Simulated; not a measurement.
Input

```yaml
crystal:
  lattice:
    - [2.7537475404, 0.0, 0.0]
    - [0.0, 2.7537475404, 0.0]
    - [0.0, 0.0, 2.7537475404]
  atoms:
    - { symbol: As, position: [0.0, 0.0, 0.0] }
hamiltonian:
  xc: rpbe
  pseudopotentials:
    kind: paw
    paw:
      As: "pseudopotentials/As.paw"
basis:
  ecutwfc: 420
  fft_grid_basis: typed
kpoints:
  mp_grid: { grid: [19, 19, 19], shift: [0, 0, 0] }
magnetization:
  spin_polarized: false
scf:
  occupations: { method: fermi_dirac, width: 0.1 }
output:
  write_density: true
  write_potential: true
  elf: true
  volumetric_format: npy
```

Output

```
Engine: dft, aarch64-unknown-linux-gnu
Pseudopotentials: kind: paw
Pseudopotential: As, paw, valence charge 15, recommended cutoff 420 eV (normal) 
Functional definition: RPBE
  parameter kappa = 0.804
  parameter beta = 0.06672455060314922
  exchange = rpbe_x(kappa = kappa, mu = beta*pi^2/3)
  correlation = pbe_c(beta = beta)
Crystal: 1 atoms, lattice volume = 20.882 Å³
Basis set: ecut = 420 eV, 437 PW (Γ)
Bands: 12, of which v1, the nominal top of the filled ones, is band 8 counted from 1 (7 counted from 0)
Symmetry: 48 space group operations
Space group: Pm-3m (ITA 221), of the structure as read, at distance tolerance 2.8e-5 Å
k-points: 220 of 6859
Non-local potential: As, projectors of the file, l = 0: 2, l = 1: 2, l = 2: 3, l = 3: 1
PAW form: soft (Blöchl's): semilocal exchange-correlation on the pseudo side does not see the compensation charge
PAW frozen core: As, regenerated for the run's functional, and the local potential with it (the file was generated under x = pbe(κ = 0.804, μ = 0.2195149727645171), c = pbe(β = 0.06672455060314922))
PAW one-centre angular grid: As, 590 points (default); XC on 64 Gauss nodes
Initial density: superposition of atomic densities (neutral atoms: chi_scale 0, normalization atom), corrected by the library's trained network
Initial wavefunctions: pseudopotential atomic-orbital guess
Functional: x = rpbe, c = pbe(β = 0.06672455060314922)
SCF iter   1: F=—  HF=-4861.847833 eV  |F-HF|=—  |Δ(HF+E_count)|=         —  Δρ=1.56e-3  dr2=1.73e-4  ethr=1.77e-3  ⟨swp⟩=5.1  Hψ=15875  notcnv=0
SCF iter   2: F=—  HF=-4861.847759 eV  |F-HF|=—  |Δ(HF+E_count)|=   7.40e-5  Δρ=1.01e-3  dr2=9.35e-5  ethr=1.15e-6  ⟨swp⟩=2.0  Hψ=6056  notcnv=0
SCF iter   3: F=—  HF=-4861.847859 eV  |F-HF|=—  |Δ(HF+E_count)|=   1.00e-4  Δρ=4.14e-4  dr2=1.78e-5  ethr=6.23e-7  ⟨swp⟩=2.0  Hψ=3038  notcnv=0
SCF iter   4: F=—  HF=-4861.847890 eV  |F-HF|=—  |Δ(HF+E_count)|=   3.12e-5  Δρ=3.81e-5  dr2=4.29e-7  ethr=1.19e-7  ⟨swp⟩=2.0  Hψ=3144  notcnv=0
iter 5 did not close the SCF: its close was put off for the readings that it lacked (scf_convergence_deferred on its scf_iter line)
SCF iter   5: F=-4861.847891 eV  HF=-4861.847891 eV  |F-HF|=1.03e-8  |Δ(HF+E_count)|=   3.87e-7  Δρ=7.84e-6  dr2=1.40e-8  ethr=2.86e-9  ⟨swp⟩=2.0  Hψ=3153  notcnv=0
SCF iter   6: F=-4861.847891 eV  HF=-4861.847891 eV  |F-HF|=4.73e-11  |Δ(HF+E_count)|=   6.12e-9  Δρ=6.25e-7  dr2=5.96e-11  ethr=9.34e-11  ⟨swp⟩=1.5  Hψ=8220  notcnv=0
SCF 1 converged in 6 iterations: F = -4861.847891 eV  dr2 = 5.96e-11
SCF converged after 6 iterations
Free energy (F): -4861.847891 eV
Harris-Foulkes:  -4861.847891 eV  (|F-HF|=4.73e-11)
Internal energy: -4861.833405 eV  (E = F + TS)
E sigma→0 (E₀):  -4861.840648 eV
Entropy (-TS):   -0.014485 eV (-14.485 meV/atom)
Fermi energy:    10.910425 eV
--- Per-component energies (eV) ---
  E_band       = -225.874642
  E_kinetic    = 101.621847
  E_local      = -1594.452671  (includes V_loc(G=0)·N_el)
  E_nonlocal   = -672.155045
  E_hartree    = 891.531693
  E_xc         = -78.952212
  E_vxc        = -78.727666  (∫ρ·V_xc dr)
  E_paw        = -1840.082432  (= ΣΔE_a)
  E_vpaw       = 234.775279  (= ΣTr[D̂ρ^β])
  E_aug_tail   = 0.000005  (compensation charges beyond the density's cutoff)
  E_ewald      = -1669.110435
  E_core_change = -0.234155  (= ΣΔE_core)
  E_smearing   = -0.014485  (= −TS)
  E_closure    = -0.000000  (closes the sum)
  Σ components = -4861.847891   (vs F -4861.847891, Δ=0.00e0)
--- Band table (eV; the first three rows and the last of 220) ---
  k-point 0: bands = ["-25.0980", "-25.0980", "-25.0135", "-25.0135", "-25.0135", "-3.6023", "14.8434", "14.8434", "14.8434", "19.3814", "19.3814", "21.0754"]
  k-point 1: bands = ["-25.0979", "-25.0959", "-25.0141", "-25.0141", "-25.0135", "-3.5538", "14.1712", "14.8857", "14.8857", "19.4263", "19.8981", "21.3705"]
  k-point 2: bands = ["-25.0976", "-25.0899", "-25.0158", "-25.0158", "-25.0133", "-3.4091", "12.7798", "15.0109", "15.0109", "19.5602", "20.5116", "22.5603"]
  k-point 219: bands = ["-25.0590", "-25.0589", "-25.0589", "-24.9775", "-24.9775", "5.4503", "9.1554", "9.1554", "9.2515", "16.9177", "17.0144", "17.0144"]
```

Time and hardware: the run behind this took 1.7 s of wall time on 2 threads (processor not recorded). The program was a development build.
